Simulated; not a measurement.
BaTiO3 at a changed volume — ¹³⁷Ba nuclear quadrupole resonance

Cell: an entry of the Crystallography Open Database (COD), relaxed with PBE at fixed cell and then changed (volume scaled by 1.04, ions relaxed).

```
CELL_PARAMETERS angstrom
4.05243 0.00000 0.00000
0.00000 4.05243 0.00000
0.00000 0.00000 4.07087
ATOMIC_POSITIONS crystal
Ba 0.00000 0.00000 0.99330
Ti 0.50000 0.50000 0.47730
O 0.50000 0.50000 0.02870
O 0.50000 0.00000 0.51435
O 0.00000 0.50000 0.51435
```

Atom numbers follow the list; atoms alike are taken as one site, whose name carries the number of the first.

The numbers come from a DFT calculation (PBE, plane waves and PAW, scalar-relativistic, 420 eV cutoff, Γ-centred 8×8×8 k-points, Fermi–Dirac smearing 0.02 eV).

¹³⁷Ba: I = 3/2, Q = 236.0 mb (year-2017 value). Static lattice, zero field.

**Question.** Predict the zero-field ¹³⁷Ba lines of each site.

**Answer.** For I = 3/2 there is one line, ν = (|C_Q|/2)(1 + η²/3)^½.

```tsv
site	atoms	V_zz (10²¹ V/m²)	C_Q (MHz)	η	line frequencies (MHz)
Ba	1	-1.13	-6.47	0.00	3.24
```

**Question.** And for Ba-135 (I = 3/2, Q = 153.0 mb) on Ba?

**Answer.** C_Q scales with Q to -4.20 MHz, with lines at 2.10 MHz.

An axis of threefold or higher order runs through Ba, so V_zz lies along it and η is zero.

Without spin–orbit coupling (the program notes it for Ba) the gradients can shift by some per cent, and by up to a factor of two, as the program warns.

The run behind this (5 atoms in its input) needed 46 s of wall time on one thread of Intel Xeon Platinum 8488C (Sapphire Rapids), with a peak memory of 0.49 GiB. Launch command: `dft run input.yaml --threads 1 --pin off --max-ram 3072MiB --backend cpu --events-out ev --progress --plain --runs-dir out`. The host was shared, and the program was a development build.
